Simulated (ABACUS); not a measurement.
Crystal: GdO.

```
Gd O
1.0
     3.11330    0.00000    0.00000
    -1.55665    2.69620    0.00000
     0.00000    0.00000    3.03843
Gd O
1 1
Direct
  0.00000 0.00000 0.00000
  0.66667 0.33333 0.50000
```

The cell comes from a database or a generator and needn't be the stable form of this composition.

```yaml
Program: ABACUS 3.10.1
Task: single point
Functional: PBE
Potentials_or_basis: PseudoDojo NC SR 0.4.1 PBE standard, lanthanides 3+ (f in core)
Cutoff: 1143 eV
Density_cutoff: 4572 eV
Basis: plane waves
k_mesh: 10 × 10 × 9
Occupations: fermi-dirac, width 0.05 eV
Spin: collinear spin, ferromagnetic start
Starting_moments: "[1.0, 1.0] μB"
```

On this cell: largest force under 0.003 eV/Å; net moment 0.02 μB per cell; band gap on the k mesh none (metal or under the smearing width).

The same run follows on a disturbed copy (atoms moved at random, drawn with an rms of 0.05 Å):

```xyz
2
Lattice="3.1133 0.0000 0.0000 -1.5566 2.6962 0.0000 0.0000 0.0000 3.0384" Properties=species:S:1:pos:R:3 pbc="T T T"
Gd    0.0271    0.0113   -0.0529
O     1.5038    0.8852    1.5403
```

Question: What does the disturbed cell give?

Answer: The energy (extrapolated to zero smearing) moves by +29.8 meV/atom; largest force 1.116 eV/Å; net moment 0.01 μB per cell; band gap on the k mesh none (metal or under the smearing width).

Forces in eV/Å, atoms in the order of the input:
```
Gd  -0.608 -0.208  0.913
O    0.608  0.208 -0.913
```

Caveats: all typed moments are zero, and the program then starts from 1 μB on every atom; spin-orbit coupling is left out, which moves the levels of the heavy elements; the 4f electrons are frozen in the core as for a trivalent ion, so they carry no moment and show no levels; there are fewer bands than atomic start orbitals, so a level may be missed at k points of high symmetry (some runs).

Run times: of two timed runs behind this (PBE single point; inputs of 2 atoms), the shorter took 28 s of wall time and the longer 2.3 min, on 4 MPI ranks of Intel Xeon 6975P-C (Granite Rapids). Launch command: `OMP_NUM_THREADS=1 mpirun -np 4 abacus > log`. The hosts were shared with other jobs.
